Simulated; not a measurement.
# ZrB (rocksalt type): the cost of one run

Method: DFT PBE, with the methods named in each step.

### Step 1. The system as given

The structure is cubic, space group Fm-3m (No. 225). Conventional cell: a = 4.904 Å, b = 4.904 Å, c = 4.904 Å, α = 90.00°, β = 90.00°, γ = 90.00°. Around Zr (site symmetry m-3m) lie 6 B at 2.45 Å. Around B (site symmetry m-3m) lie 6 Zr at 2.45 Å.

Coordinates:

```cif
data_structure
_symmetry_space_group_name_H-M 'P 1'
_symmetry_Int_Tables_number 1
_cell_length_a 3.4679
_cell_length_b 3.4679
_cell_length_c 4.9043
_cell_angle_alpha 90.000
_cell_angle_beta 90.000
_cell_angle_gamma 90.000
_cell_volume 58.98
loop_
_atom_site_label
_atom_site_type_symbol
_atom_site_fract_x
_atom_site_fract_y
_atom_site_fract_z
_atom_site_occupancy
Zr1 Zr 0.00000 0.00000 0.00000 1
Zr2 Zr 0.50000 0.50000 0.50000 1
B1 B 0.50000 0.50000 0.00000 1
B2 B 0.00000 0.00000 0.50000 1
```

Atoms are numbered in the order of the input: Zr1, Zr2, B3, B4.

### Step 2. Bulk in the slab's orientation, LAPW

File input.yaml:

```yaml
crystal:
  lattice:
    - [2.452140428, 2.452140428, 0.0]
    - [-2.452140428, 2.452140428, 0.0]
    - [0.0, 0.0, 4.9042808559]
  atoms:
    - { symbol: Zr, position: [0.0, 0.0, 0.0] }
    - { symbol: Zr, position: [0.5, 0.5, 0.5] }
    - { symbol: B, position: [0.5, 0.5, 0.0] }
    - { symbol: B, position: [0.0, 0.0, 0.5] }
kpoints:
  mp_grid: { grid: [11, 11, 8] }
scf:
  occupations: { method: fermi_dirac, width: 0.05 }
hamiltonian:
  xc: pbe
  pseudopotentials: { kind: all_electron, lapw: { basis_error: 0.001 } }
output:
  forces: true
  stress: true
  eigenvalues: true
```

Command:

```
dft run input.yaml --threads 1 --pin off --max-ram 3584MiB --backend cpu --events-out ev --progress --plain --runs-dir out
```

**Question.** How long does this run take on 1 thread of Intel Xeon Platinum 8488C (Sapphire Rapids), shared host, and how much memory does it need?

About 32 s, with a peak of 0.62 GiB.
